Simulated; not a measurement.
Theory: DFT PBE, scalar-relativistic, plane waves, PAW. Cutoff 420 eV, Γ-centred meshes of about 0.25 Å⁻¹ or finer for metals and 0.3 Å⁻¹ for insulators (2π included), Gaussian smearing. No spin polarisation.

All energies are static (0 K, no zero-point motion).

Two relaxed structures of ZrInSe3:

A. Space group R-3 (No. 148), trigonal, a = 6.909 Å, c = 19.543 Å. Zr is surrounded by 6 Se at 2.68–2.74 Å; around In lie 3 Se at 2.80 Å and 3 Se at 3.06 Å; around Se lie 2 Zr at 2.68–2.74 Å, 1 In at 2.80 Å and 1 In at 3.06 Å.

B. Space group R3m (No. 160), trigonal, a = 3.867 Å, c = 30.987 Å. Zr is surrounded by 6 Se at 2.70–2.80 Å; around In lie 3 Se at 2.64 Å and 3 Se at 3.22 Å; around Se on its first site lie 3 Zr at 2.70 Å; around Se on its second site lie 3 Zr at 2.80 Å and 3 In at 3.22 Å; Se on its third site is surrounded by 3 In at 2.64 Å.

Task: Which would you expect to be lower, and how large is the difference?

Result: A is lower, by 23 meV/atom. A has the ilmenite type, space group R-3 (No. 148), 26.9 Å³/atom and no gap on its mesh; B has Zr and In ordered on tetradymite sites, space group R3m (No. 160), 26.8 Å³/atom and no gap. Both come from trial cells of a structure search.

For metals, differences of a few meV/atom aren't resolved. No dispersion correction is applied, so the spacing and binding between layers, chains or molecules are poorly described (R3m), and this can change margins and order among such cells. In R3m an odd number of electrons in the primitive cell allows no gap without spin; a larger cell or a magnetic state could open one. Trial moments fell under 0.15 μB along the way in R-3 and R3m; another start might hold them. Cells relaxed within their symmetry can be saddle points.

Wall-clock times with 5 to 10 atoms in the input, where recorded: PBE single point (2 runs), 68 s to 2.7 min each on one thread; PBE cell relaxation (2 runs), 82 s to 14 min each on 1 to 4 threads. They ran on Intel Xeon at 2.5 GHz (Skylake/Cascade Lake). Launch command of the longest: `dft run input.yaml --threads 1 --pin off --max-ram 2560MiB --backend cpu --events-out ev --progress --plain --runs-dir out`. The times give a sense of scale, and aren't a controlled comparison. The hosts were shared with other jobs. The program was a development build.
